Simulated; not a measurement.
# Na4ICl3 polymorphs, one row open

Method: DFT PBE, scalar-relativistic, plane waves, PAW. All cells share a 420 eV cutoff and Γ-centred k meshes spaced about 0.3 Å⁻¹ or finer (0.25 for metals, 2π included). No spin polarisation.

These are static total energies at zero pressure. Rows are sorted by volume; energies count from the lowest form computed. Coordination counts Cl or I atoms around Na (for each partner element, those within 1.25 times its shortest distance or 1.15 times the sum of covalent radii, where it is the nearest in units of that sum or under 1.3; a plus sign parts groups by distance over the sum of covalent radii; a slash parts the counts of unlike sites).

| row | form | source | atoms | coordination | V (Å³/atom) | gap on mesh (eV) | ΔE (meV/atom) |
| --- | --- | --- | --- | --- | --- | --- | --- |
| 1 | Cmmm | invented | 8 | Na 6 | 26.1 | 3.50 | 0 |
| 2 | Pmmm | invented | 8 | Na 2+4/6 | 26.3 | 3.64 | 0 |
| 3 | I4/mmm | invented | 8 | Na 6 | 26.4 | 4.36 | 7 |
| 4 | P4/mmm | invented | 8 | Na 4+2/6 | 26.5 | 3.97 | 7 |
| 5 | P-4m2 | invented | 8 | Na 4 | 33.7 | 3.48 | 37 |
| 6 | I-42m | invented | 8 | Na 4 | 33.8 | 3.96 | ? |

The cell of row 6:

```
Na I Cl
1.0
    -3.26464    3.26464    6.34009
     3.26464   -3.26464    6.34009
     3.26464    3.26464   -6.34009
Na I Cl
4 1 3
Cartesian
  -1.4785 1.4785 4.6212
  1.4785 1.4785 8.0590
  1.7861 1.7861 1.7189
  1.4785 -1.4785 4.6212
  0.0000 0.0000 0.0000
  0.0000 3.2646 3.1700
  0.0000 0.0000 6.3401
  3.2646 0.0000 3.1700
```

Question: How far above the lowest form does the open row lie?

Answer: 37 meV/atom, which puts it above row 4 and level, within the accuracy, with row 5. Counting Cl or I atoms around Na, row 6 has Na 4 and the lowest form (row 1) has Na 6.

An observed structure of this formula, if there is one, may be missing.

These runs have no spin–orbit coupling, which can matter for I. Kohn–Sham gaps at this level usually fall short of measured ones. The missing spin–orbit coupling can work the other way here. Cells relaxed within their symmetry can be saddle points. Some candidate types were left out of the draw beforehand, so a known form may be missing.

Wall-clock times, where recorded: PBE cell relaxation (12 runs, 8 atoms), 33 s to 7 min each on one thread; PBE phonon run, 26 min on 3 threads. They ran on AMD EPYC (Zen 3). Launch command of the longest: `dft run input.yaml --threads 3 --pin off --max-ram 7680MiB --backend cpu --events-out ev --progress --plain --runs-dir out`. Each time covers all that its run computed. The hosts were shared, so the times are rough. The program was a development build.
